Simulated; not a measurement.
Relaxed sheet of HfO$_{2}$ (a trial structure of the 1H type):

```
CELL_PARAMETERS angstrom
3.10879 0.00000 0.00000
-1.55439 2.69229 0.00000
0.00000 0.00000 32.00000
ATOMIC_POSITIONS crystal
Hf 0.00000 0.00000 0.50000
O 0.33333 0.66667 0.53643
O 0.33333 0.66667 0.46357
```

The calculation used DFT PBE+D3(BJ), scalar-relativistic, plane waves, PAW. Settings: cutoff 420 eV, Γ-centred mesh 12×12×1 on the computed 3-atom cell, Gaussian smearing of 0.02 eV; no spin polarisation. The sheet is isolated along c (Coulomb cut-off).

Atoms relax at each strain; stress is positive in compression. Unstrained: gap 2.06 eV, thickness 2.331 Å.

Question: Which strain in the plane gives ΔE (meV/cell) = 53.5, σxx (N/m) = 5.31, σyy (N/m) = 5.31?

Answer: Biaxial strain of -2 %. Stress that grows in proportion gives ΔE = ½σεA, with A = 8.37 Å² unstrained and both stresses added, so ε is about -1.9 %; positive stress means squeezing. The gap is then 2.18 eV.

Spin-orbit coupling is left out, which matters for the bands of heavy elements.

Time and hardware: 6 of the runs behind this (inputs of 3 atoms) took 31 to 59 s of wall time each (median 49 s), on one thread of Arm Neoverse V2 or Intel Xeon Platinum 8259CL (Skylake/Cascade Lake). The hosts were shared, and the program was a development build.
